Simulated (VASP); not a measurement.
Write the native input for VASP 6.6.1 that does the following.

```yaml
Task: single point
Functional: r2SCAN
Potentials_or_basis: VASP PAW PBE potentials, release 64 (Al, Ga_d, P)
Cutoff: 520 eV
k_mesh: 8 × 8 × 8
Occupations: gaussian, width 0.01 eV
Spin: no spin polarisation
Dipole_correction: no
Further_INCAR_settings: ALGO = Normal; EDIFF = 1e-06; NBANDS = 21
```

AlGaP2:

```xyz
4
Lattice="1.9325 1.1158 6.4578 -1.9325 1.1158 6.4578 0.0000 -2.2315 6.4578" Properties=species:S:1:pos:R:3 pbc="T T T"
Al    1.9325    1.1158    6.4521
Ga    0.0000    0.0000    9.6758
P     0.0000    0.0000    7.2732
P     0.0000    0.0000   16.9599
```

The cell was built by a generator and needn't be a form met in nature.

The cell isn't the ideal one: uniaxial_z strain +2.3%.

One way to write it, as run:

POSCAR

```
AlGaP2
1.0
    1.9325469429      1.1157564978      6.4577539547
   -1.9325469429      1.1157564978      6.4577539547
    0.0000000000     -2.2315129953      6.4577539548
Al Ga P
1 1 2
Direct
    0.9997072548     -0.0002927452     -0.0002927452
    0.4994399195      0.4994399195      0.4994399195
    0.3754237234      0.3754237234      0.3754237234
    0.8754291024      0.8754291024      0.8754291024
```

INCAR.step1

```
ALGO = Normal ; EDIFF = 1E-4
ENCUT = 520 ; GGA = PE
ISMEAR = 0 ; LASPH = T
LCHARG = F ; LREAL = F
LWAVE = T ; NBANDS = 21
NELM = 100 ; PREC = Accurate
SIGMA = 0.01
```

INCAR.step2

```
ALGO = Normal ; EDIFF = 1E-6
ENCUT = 520 ; ISIF = 2
ISMEAR = 0 ; ISTART = 1
LASPH = T ; LCHARG = F
LMIXTAU = T ; LREAL = F
LWAVE = F ; METAGGA = R2SCAN
NBANDS = 21 ; NELM = 100
PREC = Accurate ; SIGMA = 0.01
```

KPOINTS

```
k-points
0
Gamma
  8 8 8
```

Potentials or basis: VASP PAW PBE potentials, release 64 (Al, Ga_d, P).

Launch:

```bash
$ cat potpaw_PBE.64/Al/POTCAR potpaw_PBE.64/Ga_d/POTCAR potpaw_PBE.64/P/POTCAR > POTCAR
$ cp INCAR.step1 INCAR
$ mpirun -np 1 vasp_std > vasp.out
$ cp INCAR.step2 INCAR
$ mpirun -np 1 vasp_std > vasp.out
```

Results of the run:

```
Pressure               : -2.1 GPa
Largest force          : 0.023 eV/Å
Band gap on the k mesh : 1.78 eV, indirect (least direct gap 2.23 eV)
```

Caveat: the PAW data sets were made with another functional, which shifts forces and pressure a little.

Run time: 15 min on 1 thread of Intel(R) Xeon(R) Platinum 8488C (Sapphire Rapids) (shared host), peak memory 0.49 GiB.
